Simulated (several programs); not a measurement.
**Many methods on one cell: SrClBr (Janus 2H monolayer)**

SrClBr (Janus 2H monolayer), relaxed with r2SCAN in the unnamed code, was computed with several methods. In-plane lattice: a = 4.265 Å, b = 4.265 Å, γ = 120.0°; thickness between the outer nuclei 3.45 Å. Sr is surrounded by 3 Cl at 2.94 Å and 3 Br at 3.08 Å; Cl is surrounded by 3 Sr at 2.94 Å; Br is surrounded by 3 Sr at 3.08 Å. These are computed values for a spin-unpolarised cell that may be hypothetical; none is a measurement.

```
Sr Cl Br
1.0
     4.26503    0.00000    0.00000
    -2.13251    3.69362    0.00000
     0.00000    0.00000   31.41610
Sr Cl Br
1 1 1
Direct
  0.33333 0.66667 0.28895
  0.66667 0.33333 0.34017
  0.66667 0.33333 0.23031
```
The sheet repeats along a and b alone.

Gaps and times are for a single point on this cell. Times are rough, from shared hosts (AMD EPYC 9R45 96-Core Processor; Intel Xeon Platinum 8488C), and each method has its own mesh and cell size. PM6 (MOPAC), PM7 (MOPAC), GFN1-xTB (tblite), GFN2-xTB (tblite) treat a cluster of cells at its zone centre, which samples few k points: where these miss a band edge, the gap comes out too large for that reason alone. Gaps from k meshes are read at a limited set of points (mesh, symmetry points, PBE's band edges), so each method's own least gap may be somewhat smaller. xTB and the PM methods were fitted mostly to molecules, and can miss a solid's gap by electronvolts. Minimal bases can be far off for gaps. Times of the plane-wave rungs are withheld (a dash), since they come from other jobs, hosts and meshes; the meshes of hybrids and Hartree-Fock don't converge their gaps to the digits shown. GLLB-SC's gap includes the derivative discontinuity. d marks a direct gap, i an indirect one (no mark: not told apart), a dash a value that wasn't computed or didn't pass its checks.

```csv
method,kind,gap (eV),atoms computed,processor time
PM6 (MOPAC),semi-empirical,9.68,cluster,–
PM7 (MOPAC),semi-empirical,8.83,cluster,–
GFN1-xTB (tblite),tight binding,3.92,cluster,–
GFN2-xTB (tblite),tight binding,3.64,cluster,–
"light PBE (260 eV, its own mesh)",light plane-wave,4.68 i,3,3.8 s
LDA,semilocal,4.36 i,3,–
PBE/single zeta (GPAW),small basis,4.47 d,3,–
PBE,semilocal,4.68 i,3,–
r2SCAN,semilocal,5.09 i,3,–
PBE+SOC,semilocal,4.59 i,3,–
GLLB-SC (GPAW),model potential,8.62,3,–
PBE0,hybrid,6.57 i,3,–
HSE06,hybrid,5.85 i,3,–
Hartree-Fock,exact exchange,11.86 d,3,–
LC-ωPBE,hybrid,10.93 d,3,–
HSE06+SOC,hybrid,5.71 d,3,–
```

Against HSE06 (5.85 eV) the nearest gap at the points sampled is that of HSE06+SOC (-0.14 eV) and the farthest that of Hartree-Fock (+6.01 eV). HSE06 is only a yardstick of convenience: for gaps this wide it usually falls short of measured ones, so a larger value can be the better one.

Only the rows marked +SOC include spin-orbit coupling.
